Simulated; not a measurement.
Theory: DFT PBE, scalar-relativistic, plane waves, PAW. All cells share a 420 eV cutoff and Γ-centred k meshes spaced at most about 0.3 Å⁻¹ (about 0.25 or finer for metals, 2π included). No spin polarisation.

Each guess is relaxed in cell and atoms at zero pressure, on a coarse mesh first where it starts far from rest and then on a converged one. The steps can't lower the symmetry of the start, but it can rise. Energies are static (0 K, no zero-point motion).

Two unrelaxed guesses for Ba₂Yb₂Si:

A.

```cif
data_structure
_symmetry_space_group_name_H-M 'P-3m1'
_symmetry_Int_Tables_number 164
_cell_length_a 4.7168
_cell_length_b 4.7168
_cell_length_c 8.0747
_cell_angle_alpha 90.000
_cell_angle_beta 90.000
_cell_angle_gamma 120.000
_cell_volume 155.58
loop_
_atom_site_label
_atom_site_type_symbol
_atom_site_symmetry_multiplicity
_atom_site_Wyckoff_symbol
_atom_site_fract_x
_atom_site_fract_y
_atom_site_fract_z
_atom_site_occupancy
Ba1 Ba 2 d 0.33333 0.66667 0.88300 1
Yb1 Yb 2 d 0.33333 0.66667 0.39623 1
Si1 Si 1 a 0.00000 0.00000 0.00000 1
```

B.

```cif
data_structure
_symmetry_space_group_name_H-M 'I4/mmm'
_symmetry_Int_Tables_number 139
_cell_length_a 4.8680
_cell_length_b 4.8680
_cell_length_c 11.3341
_cell_angle_alpha 90.000
_cell_angle_beta 90.000
_cell_angle_gamma 90.000
_cell_volume 268.59
loop_
_atom_site_label
_atom_site_type_symbol
_atom_site_symmetry_multiplicity
_atom_site_Wyckoff_symbol
_atom_site_fract_x
_atom_site_fract_y
_atom_site_fract_z
_atom_site_occupancy
Ba1 Ba 4 d 0.00000 0.50000 0.25000 1
Yb1 Yb 4 e 0.00000 0.00000 0.37100 1
Si1 Si 2 a 0.00000 0.00000 0.00000 1
```

Problem. Where do they end, and which end is lower?

Solution. A ends lower, by 0.37 eV/atom. A: P-3m1 at 31.1 Å³/atom → P-3m1 at 44.7 Å³/atom; B: I4/mmm at 26.9 Å³/atom → I4/mmm at 37.8 Å³/atom. Counting Ba or Yb atoms around Si (for each partner element, those within 1.25 times its shortest distance or 1.15 times the sum of covalent radii, where it is the nearest in units of that sum or under 1.3), the end of A has Si 6 and the end of B has Si 8. End of A. Conventional cell: a = 5.472 Å, c = 8.619 Å. Around Ba lie 3 Si at 3.35 Å, 3 Yb at 3.82 Å, 3 Ba at 3.86 Å and 2 Yb at 4.26–4.36 Å; Yb has 3 Yb at 3.81 Å, 3 Ba at 3.82 Å, 2 Ba at 4.26–4.36 Å and 3 Si at 4.53 Å; Si has 6 Ba at 3.35 Å and 6 Yb at 4.53 Å. End of B. Conventional cell: a = 4.396 Å, c = 19.552 Å. Ba is surrounded by 4 Ba at 3.11 Å, 4 Yb at 4.02 Å and 4 Ba at 4.40 Å; Yb has 1 Yb at 3.04 Å, 4 Si at 3.46 Å and 4 Ba at 4.02 Å; Si is surrounded by 8 Yb at 3.46 Å.

Ends held by symmetry can be saddle points. Even the lowest of the cells shown lies +0.20 eV/atom against the elements. The 4f shell of Yb is treated without a Hubbard U.

Some structure types and database cells were kept out of the candidates from the start, so a known form may be missing.
